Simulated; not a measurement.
Input and steps of a relaxation of cell and atoms on CaTi2PbO6 on the sites of the cubic perovskite structure (relaxed group P4/mmm) (PBE). It starts from a guessed cell.

```yaml
crystal:
  lattice:
    - [3.54988719, 0.0, 0.0]
    - [0.0, 3.54988719, 0.0]
    - [0.0, 0.0, 7.09977438]
  atoms:
    - { symbol: Pb, position: [0.0, 0.0, 0.0] }
    - { symbol: Ti, position: [0.5, 0.5, 0.25] }
    - { symbol: O, position: [0.0, 0.5, 0.25] }
    - { symbol: O, position: [0.5, 0.0, 0.25] }
    - { symbol: O, position: [0.5, 0.5, 0.0] }
    - { symbol: Ca, position: [0.0, 0.0, 0.5] }
    - { symbol: Ti, position: [0.5, 0.5, 0.75] }
    - { symbol: O, position: [0.0, 0.5, 0.75] }
    - { symbol: O, position: [0.5, 0.0, 0.75] }
    - { symbol: O, position: [0.5, 0.5, 0.5] }
kpoints:
  mp_grid: { grid: [6, 6, 4] }
hamiltonian:
  xc: pbe
scf:
  occupations: { method: fermi_dirac, width: 0.02 }
relax:
  f_tol: 0.005
  cell: {}
output:
  write_density: true
  write_potential: true
  elf: true
  volumetric_format: npy
```

Of the 16 recorded frames of the trajectory, 15 are shown, each with fractional positions and then forces in eV/Å along x, y and z. The last, and any step after a large change of cell, is solved on a basis re-selected at its cell; pressure is positive in compression.

Step 1: energy 0.0 meV/atom from step 1, largest force component 1.090 eV/Å, pressure +101.85 GPa; a = 3.550 Å, b = 3.550 Å, c = 7.100 Å, α = 90.00°, β = 90.00°, γ = 90.00°
```
Pb 0.0000 0.0000 0.0000     0.000   0.000   0.000
Ti 0.5000 0.5000 0.2500     0.000   0.000   0.624
O  0.0000 0.5000 0.2500     0.000   0.000   1.090
O  0.5000 0.0000 0.2500     0.000   0.000   1.090
O  0.5000 0.5000 0.0000     0.000   0.000   0.000
Ca 0.0000 0.0000 0.5000     0.000   0.000   0.000
Ti 0.5000 0.5000 0.7500     0.000   0.000  -0.624
O  0.0000 0.5000 0.7500     0.000   0.000  -1.090
O  0.5000 0.0000 0.7500     0.000   0.000  -1.090
O  0.5000 0.5000 0.5000     0.000   0.000   0.000
```

Step 2: energy -571.0 meV/atom from step 1, largest force component 0.517 eV/Å, pressure +37.10 GPa; a = 3.723 Å, b = 3.723 Å, c = 7.446 Å, α = 90.00°, β = 90.00°, γ = 90.00°
```
Pb 0.0000 0.0000 0.0000     0.000   0.000   0.000
Ti 0.5000 0.5000 0.2516     0.000   0.000   0.150
O  0.0000 0.5000 0.2541     0.000   0.000   0.517
O  0.5000 0.0000 0.2541     0.000   0.000   0.517
O  0.5000 0.5000 0.0000     0.000   0.000   0.000
Ca 0.0000 0.0000 0.5000     0.000   0.000   0.000
Ti 0.5000 0.5000 0.7484     0.000   0.000  -0.150
O  0.0000 0.5000 0.7459     0.000   0.000  -0.517
O  0.5000 0.0000 0.7459     0.000   0.000  -0.517
O  0.5000 0.5000 0.5000     0.000   0.000   0.000
```

Step 3: energy -707.4 meV/atom from step 1, largest force component 0.274 eV/Å, pressure +8.69 GPa; a = 3.838 Å, b = 3.838 Å, c = 7.677 Å, α = 90.00°, β = 90.00°, γ = 90.00°
```
Pb 0.0000 0.0000 0.0000     0.000   0.000   0.000
Ti 0.5000 0.5000 0.2528     0.000   0.000   0.274
O  0.0000 0.5000 0.2584     0.000   0.000   0.126
O  0.5000 0.0000 0.2584     0.000   0.000   0.126
O  0.5000 0.5000 0.0000     0.000   0.000   0.000
Ca 0.0000 0.0000 0.5000     0.000   0.000   0.000
Ti 0.5000 0.5000 0.7472     0.000   0.000  -0.274
O  0.0000 0.5000 0.7416     0.000   0.000  -0.126
O  0.5000 0.0000 0.7416     0.000   0.000  -0.126
O  0.5000 0.5000 0.5000     0.000   0.000   0.000
```

Step 4: energy -717.1 meV/atom from step 1, largest force component 0.276 eV/Å, pressure +1.03 GPa; a = 3.876 Å, b = 3.876 Å, c = 7.754 Å, α = 90.00°, β = 90.00°, γ = 90.00°
```
Pb 0.0000 0.0000 0.0000     0.000   0.000   0.000
Ti 0.5000 0.5000 0.2536     0.000   0.000   0.276
O  0.0000 0.5000 0.2603     0.000   0.000   0.013
O  0.5000 0.0000 0.2603     0.000   0.000   0.013
O  0.5000 0.5000 0.0000     0.000   0.000   0.000
Ca 0.0000 0.0000 0.5000     0.000   0.000   0.000
Ti 0.5000 0.5000 0.7464     0.000   0.000  -0.276
O  0.0000 0.5000 0.7397     0.000   0.000  -0.013
O  0.5000 0.0000 0.7397     0.000   0.000  -0.013
O  0.5000 0.5000 0.5000     0.000   0.000   0.000
```

Step 5: energy -717.3 meV/atom from step 1, largest force component 0.197 eV/Å, pressure -0.07 GPa; a = 3.882 Å, b = 3.882 Å, c = 7.766 Å, α = 90.00°, β = 90.00°, γ = 90.00°
```
Pb 0.0000 0.0000 0.0000     0.000   0.000   0.000
Ti 0.5000 0.5000 0.2542     0.000   0.000   0.197
O  0.0000 0.5000 0.2608     0.000   0.000  -0.001
O  0.5000 0.0000 0.2608     0.000   0.000  -0.001
O  0.5000 0.5000 0.0000     0.000   0.000   0.000
Ca 0.0000 0.0000 0.5000     0.000   0.000   0.000
Ti 0.5000 0.5000 0.7458     0.000   0.000  -0.197
O  0.0000 0.5000 0.7392     0.000   0.000   0.001
O  0.5000 0.0000 0.7392     0.000   0.000   0.001
O  0.5000 0.5000 0.5000     0.000   0.000   0.000
```

Step 6: energy -717.4 meV/atom from step 1, largest force component 0.105 eV/Å, pressure -0.25 GPa; a = 3.883 Å, b = 3.883 Å, c = 7.769 Å, α = 90.00°, β = 90.00°, γ = 90.00°
```
Pb 0.0000 0.0000 0.0000     0.000   0.000   0.000
Ti 0.5000 0.5000 0.2547     0.000   0.000   0.105
O  0.0000 0.5000 0.2613     0.000   0.000  -0.003
O  0.5000 0.0000 0.2613     0.000   0.000  -0.003
O  0.5000 0.5000 0.0000     0.000   0.000   0.000
Ca 0.0000 0.0000 0.5000     0.000   0.000   0.000
Ti 0.5000 0.5000 0.7453     0.000   0.000  -0.105
O  0.0000 0.5000 0.7387     0.000   0.000   0.003
O  0.5000 0.0000 0.7387     0.000   0.000   0.003
O  0.5000 0.5000 0.5000     0.000   0.000   0.000
```

Step 7: energy -717.5 meV/atom from step 1, largest force component 0.009 eV/Å, pressure -0.11 GPa; a = 3.882 Å, b = 3.882 Å, c = 7.769 Å, α = 90.00°, β = 90.00°, γ = 90.00°
```
Pb 0.0000 0.0000 0.0000     0.000   0.000   0.000
Ti 0.5000 0.5000 0.2552     0.000   0.000   0.009
O  0.0000 0.5000 0.2617     0.000   0.000  -0.001
O  0.5000 0.0000 0.2617     0.000   0.000  -0.001
O  0.5000 0.5000 0.0000     0.000   0.000   0.000
Ca 0.0000 0.0000 0.5000     0.000   0.000   0.000
Ti 0.5000 0.5000 0.7448     0.000   0.000  -0.009
O  0.0000 0.5000 0.7383     0.000   0.000   0.001
O  0.5000 0.0000 0.7383     0.000   0.000   0.001
O  0.5000 0.5000 0.5000     0.000   0.000   0.000
```

Step 9: energy -771.3 meV/atom from step 1, largest force component 0.009 eV/Å, pressure +6.08 GPa; a = 3.881 Å, b = 3.881 Å, c = 7.768 Å, α = 90.00°, β = 90.00°, γ = 90.00°
```
Pb 0.0000 0.0000 0.0000     0.000   0.000   0.000
Ti 0.5000 0.5000 0.2553     0.000   0.000  -0.009
O  0.0000 0.5000 0.2617     0.000   0.000   0.000
O  0.5000 0.0000 0.2617     0.000   0.000   0.000
O  0.5000 0.5000 0.0000     0.000   0.000   0.000
Ca 0.0000 0.0000 0.5000     0.000   0.000   0.000
Ti 0.5000 0.5000 0.7447     0.000   0.000   0.009
O  0.0000 0.5000 0.7383     0.000   0.000   0.000
O  0.5000 0.0000 0.7383     0.000   0.000   0.000
O  0.5000 0.5000 0.5000     0.000   0.000   0.000
```

Step 10: energy -776.4 meV/atom from step 1, largest force component 0.146 eV/Å, pressure +0.75 GPa; a = 3.911 Å, b = 3.911 Å, c = 7.869 Å, α = 90.00°, β = 90.00°, γ = 90.00°
```
Pb 0.0000 0.0000 0.0000     0.000   0.000   0.000
Ti 0.5000 0.5000 0.2554     0.000   0.000  -0.146
O  0.0000 0.5000 0.2594     0.000   0.000   0.125
O  0.5000 0.0000 0.2594     0.000   0.000   0.125
O  0.5000 0.5000 0.0000     0.000   0.000   0.000
Ca 0.0000 0.0000 0.5000     0.000   0.000   0.000
Ti 0.5000 0.5000 0.7446     0.000   0.000   0.146
O  0.0000 0.5000 0.7406     0.000   0.000  -0.125
O  0.5000 0.0000 0.7406     0.000   0.000  -0.125
O  0.5000 0.5000 0.5000     0.000   0.000   0.000
```

Step 11: energy -776.4 meV/atom from step 1, largest force component 0.006 eV/Å, pressure -0.45 GPa; a = 3.932 Å, b = 3.932 Å, c = 7.836 Å, α = 90.00°, β = 90.00°, γ = 90.00°
```
Pb 0.0000 0.0000 0.0000     0.000   0.000   0.000
Ti 0.5000 0.5000 0.2555     0.000   0.000  -0.006
O  0.0000 0.5000 0.2615     0.000   0.000  -0.001
O  0.5000 0.0000 0.2615     0.000   0.000  -0.001
O  0.5000 0.5000 0.0000     0.000   0.000   0.000
Ca 0.0000 0.0000 0.5000     0.000   0.000   0.000
Ti 0.5000 0.5000 0.7445     0.000   0.000   0.006
O  0.0000 0.5000 0.7385     0.000   0.000   0.001
O  0.5000 0.0000 0.7385     0.000   0.000   0.001
O  0.5000 0.5000 0.5000     0.000   0.000   0.000
```

Step 12: energy -776.8 meV/atom from step 1, largest force component 0.015 eV/Å, pressure +0.01 GPa; a = 3.921 Å, b = 3.921 Å, c = 7.860 Å, α = 90.00°, β = 90.00°, γ = 90.00°
```
Pb 0.0000 0.0000 0.0000     0.000   0.000   0.000
Ti 0.5000 0.5000 0.2556     0.000   0.000   0.015
O  0.0000 0.5000 0.2616     0.000   0.000  -0.009
O  0.5000 0.0000 0.2616     0.000   0.000  -0.009
O  0.5000 0.5000 0.0000     0.000   0.000   0.000
Ca 0.0000 0.0000 0.5000     0.000   0.000   0.000
Ti 0.5000 0.5000 0.7444     0.000   0.000  -0.015
O  0.0000 0.5000 0.7384     0.000   0.000   0.009
O  0.5000 0.0000 0.7384     0.000   0.000   0.009
O  0.5000 0.5000 0.5000     0.000   0.000   0.000
```

Step 13: energy -776.8 meV/atom from step 1, largest force component 0.000 eV/Å, pressure +0.02 GPa; a = 3.922 Å, b = 3.922 Å, c = 7.856 Å, α = 90.00°, β = 90.00°, γ = 90.00°
```
Pb 0.0000 0.0000 0.0000     0.000   0.000   0.000
Ti 0.5000 0.5000 0.2556     0.000   0.000   0.000
O  0.0000 0.5000 0.2615     0.000   0.000   0.000
O  0.5000 0.0000 0.2615     0.000   0.000   0.000
O  0.5000 0.5000 0.0000     0.000   0.000   0.000
Ca 0.0000 0.0000 0.5000     0.000   0.000   0.000
Ti 0.5000 0.5000 0.7444     0.000   0.000   0.000
O  0.0000 0.5000 0.7385     0.000   0.000   0.000
O  0.5000 0.0000 0.7385     0.000   0.000   0.000
O  0.5000 0.5000 0.5000     0.000   0.000   0.000
```

Step 14: energy -778.5 meV/atom from step 1, largest force component 0.000 eV/Å, pressure +0.05 GPa; a = 3.922 Å, b = 3.922 Å, c = 7.856 Å, α = 90.00°, β = 90.00°, γ = 90.00°
```
Pb 0.0000 0.0000 0.0000     0.000   0.000   0.000
Ti 0.5000 0.5000 0.2556     0.000   0.000   0.000
O  0.0000 0.5000 0.2615     0.000   0.000   0.000
O  0.5000 0.0000 0.2615     0.000   0.000   0.000
O  0.5000 0.5000 0.0000     0.000   0.000   0.000
Ca 0.0000 0.0000 0.5000     0.000   0.000   0.000
Ti 0.5000 0.5000 0.7444     0.000   0.000   0.000
O  0.0000 0.5000 0.7385     0.000   0.000   0.000
O  0.5000 0.0000 0.7385     0.000   0.000   0.000
O  0.5000 0.5000 0.5000     0.000   0.000   0.000
```

Step 15: energy -778.5 meV/atom from step 1, largest force component 0.000 eV/Å, pressure 0.00 GPa; a = 3.922 Å, b = 3.922 Å, c = 7.857 Å, α = 90.00°, β = 90.00°, γ = 90.00°
```
Pb 0.0000 0.0000 0.0000     0.000   0.000   0.000
Ti 0.5000 0.5000 0.2556     0.000   0.000   0.000
O  0.0000 0.5000 0.2615     0.000   0.000   0.000
O  0.5000 0.0000 0.2615     0.000   0.000   0.000
O  0.5000 0.5000 0.0000     0.000   0.000   0.000
Ca 0.0000 0.0000 0.5000     0.000   0.000   0.000
Ti 0.5000 0.5000 0.7444     0.000   0.000   0.000
O  0.0000 0.5000 0.7385     0.000   0.000   0.000
O  0.5000 0.0000 0.7385     0.000   0.000   0.000
O  0.5000 0.5000 0.5000     0.000   0.000   0.000
```

Step 16: energy -778.5 meV/atom from step 1, largest force component 0.000 eV/Å, pressure 0.00 GPa; a = 3.922 Å, b = 3.922 Å, c = 7.857 Å, α = 90.00°, β = 90.00°, γ = 90.00°
```
Pb 0.0000 0.0000 0.0000     0.000   0.000   0.000
Ti 0.5000 0.5000 0.2556     0.000   0.000   0.000
O  0.0000 0.5000 0.2615     0.000   0.000   0.000
O  0.5000 0.0000 0.2615     0.000   0.000   0.000
O  0.5000 0.5000 0.0000     0.000   0.000   0.000
Ca 0.0000 0.0000 0.5000     0.000   0.000   0.000
Ti 0.5000 0.5000 0.7444     0.000   0.000   0.000
O  0.0000 0.5000 0.7385     0.000   0.000   0.000
O  0.5000 0.0000 0.7385     0.000   0.000   0.000
O  0.5000 0.5000 0.5000     0.000   0.000   0.000
```

The walk took 13 steps and changed the volume by +35.1 %. The last SCF, on a fresh basis, lies 778 meV an atom below the first. At the end: it is tetragonal, P4/mmm (No. 123); conventional cell a = 3.922 Å, c = 7.857 Å, 12.09 Å³ an atom. Pb is surrounded by 12 O at 2.77–2.84 Å; Ti is surrounded by 6 O at 1.92–2.01 Å; O is surrounded by 2 Ti at 1.96 Å and 2 Ca at 2.71 Å and 2 Pb at 2.84 Å; O is surrounded by 2 Ti at 2.01 Å and 4 Pb at 2.77 Å; Ca is surrounded by 12 O at 2.71–2.77 Å; O is surrounded by 2 Ti at 1.92 Å and 4 Ca at 2.77 Å.

Run as `dft run input.yaml --threads 4 --pin off --max-ram 6451MiB --backend cpu --events-out ev --progress --plain --runs-dir out`. Wall time 56 s on 4 threads of Arm Neoverse V1, with other jobs on the host, load about 0.7 per core; peak host memory 0.6 GiB.

The cell comes from a prototype generator: it can be a known phase or a hypothetical one. Spin polarisation is off.
